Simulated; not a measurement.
Steps from a short run of molecular dynamics on a 2×2×1 supercell (16 atoms) of AlP (wurtzite), relaxed with r2SCAN; forces from PBEsol in a plane-wave code, 3×3×2 mesh, Fermi-Dirac smearing of 0.052 eV, a Langevin thermostat at fixed volume, set at 600 K. Classical nuclei, no spin polarisation; a few dozen steps show the first response, not equilibrium. The structure comes from a prototype and may be hypothetical.

Cell vectors in Å:
```
 7.7331  0.0000  0.0000
-3.8666  6.6971  0.0000
 0.0000  0.0000  6.3521
```

Task: At 4 fs the positions in Å are
```
Al  -0.031   2.222  -0.009
Al   1.913   1.097   3.176
P   -0.002   2.231   2.377
P    1.932   1.131   5.584
Al  -1.896   5.616  -0.008
Al  -0.010   4.479   3.146
P   -1.921   5.583   2.390
P    0.014   4.474   5.547
Al   3.857   2.201  -0.002
Al   5.800   1.122   3.160
P    3.840   2.224   2.393
P    5.811   1.097   5.567
Al   1.935   5.575   0.010
Al   3.854   4.450   3.177
P    1.933   5.590   2.393
P    3.903   4.472   5.574
```
What are the forces, and how far does the free energy (smearing included) lie above that of step 0, with the atoms on their sites?

Result: 3.1 meV an atom; forces in eV/Å:
```
Al   0.236   0.251   0.116
Al   0.080   0.135   0.221
P   -0.038   0.081  -0.020
P   -0.214   0.033  -0.391
Al  -0.133  -0.284   0.147
Al   0.187  -0.153   0.276
P   -0.341  -0.103  -0.199
P   -0.051  -0.164  -0.067
Al   0.284   0.403   0.102
Al  -0.102   0.055   0.202
P    0.113  -0.064  -0.104
P   -0.274   0.023  -0.248
Al   0.229  -0.138  -0.022
Al   0.152   0.126   0.140
P    0.018  -0.069  -0.114
P   -0.146  -0.134  -0.040
```

Task: At 6 fs the positions in Å are
```
Al  -0.046   2.217  -0.017
Al   1.902   1.087   3.178
P   -0.006   2.229   2.373
P    1.930   1.139   5.598
Al  -1.881   5.633  -0.011
Al  -0.012   4.488   3.132
P   -1.917   5.585   2.394
P    0.023   4.480   5.544
Al   3.853   2.185  -0.004
Al   5.797   1.122   3.151
P    3.824   2.218   2.403
P    5.819   1.085   5.569
Al   1.935   5.572   0.016
Al   3.850   4.444   3.176
P    1.930   5.595   2.400
P    3.922   4.474   5.584
```
What are the forces, and how far does the free energy (smearing included) lie above that of step 0, with the atoms on their sites?

Result: 7.0 meV an atom; forces in eV/Å:
```
Al   0.354   0.393   0.207
Al   0.076   0.219   0.319
P   -0.036   0.130  -0.032
P   -0.304   0.041  -0.574
Al  -0.164  -0.425   0.216
Al   0.226  -0.269   0.413
P   -0.474  -0.161  -0.301
P   -0.107  -0.240  -0.106
Al   0.437   0.582   0.183
Al  -0.143   0.106   0.301
P    0.188  -0.061  -0.199
P   -0.439   0.033  -0.357
Al   0.365  -0.205  -0.028
Al   0.189   0.164   0.227
P    0.083  -0.113  -0.190
P   -0.249  -0.191  -0.080
```

Task: At 8 fs the positions in Å are
```
Al  -0.059   2.213  -0.024
Al   1.891   1.076   3.180
P   -0.012   2.228   2.370
P    1.926   1.146   5.610
Al  -1.867   5.650  -0.013
Al  -0.013   4.495   3.119
P   -1.915   5.587   2.398
P    0.029   4.486   5.539
Al   3.848   2.170  -0.005
Al   5.795   1.122   3.143
P    3.807   2.213   2.413
P    5.826   1.076   5.570
Al   1.934   5.568   0.020
Al   3.845   4.439   3.174
P    1.929   5.600   2.408
P    3.940   4.474   5.594
```
What are the forces, and how far does the free energy (smearing included) lie above that of step 0, with the atoms on their sites?

Result: 12.0 meV an atom; forces in eV/Å:
```
Al   0.444   0.529   0.298
Al   0.062   0.314   0.403
P   -0.022   0.171  -0.038
P   -0.382   0.052  -0.748
Al  -0.196  -0.579   0.277
Al   0.248  -0.359   0.515
P   -0.571  -0.236  -0.388
P   -0.161  -0.307  -0.124
Al   0.601   0.738   0.260
Al  -0.197   0.185   0.384
P    0.277  -0.081  -0.292
P   -0.606   0.021  -0.431
Al   0.504  -0.248  -0.022
Al   0.240   0.201   0.323
P    0.116  -0.174  -0.287
P   -0.355  -0.227  -0.128
```

Time and hardware: the PBEsol dynamics run behind this (16 atoms in its input) took 48 s (wall time) on 4 threads of Arm Neoverse V2, with a peak memory of 0.72 GiB. Launch command: `dft run input.yaml --threads 4 --pin off --max-ram 3686MiB --backend cpu --events-out ev --progress --plain --runs-dir out`. The host was shared, so the time is rough. The program was a development build.
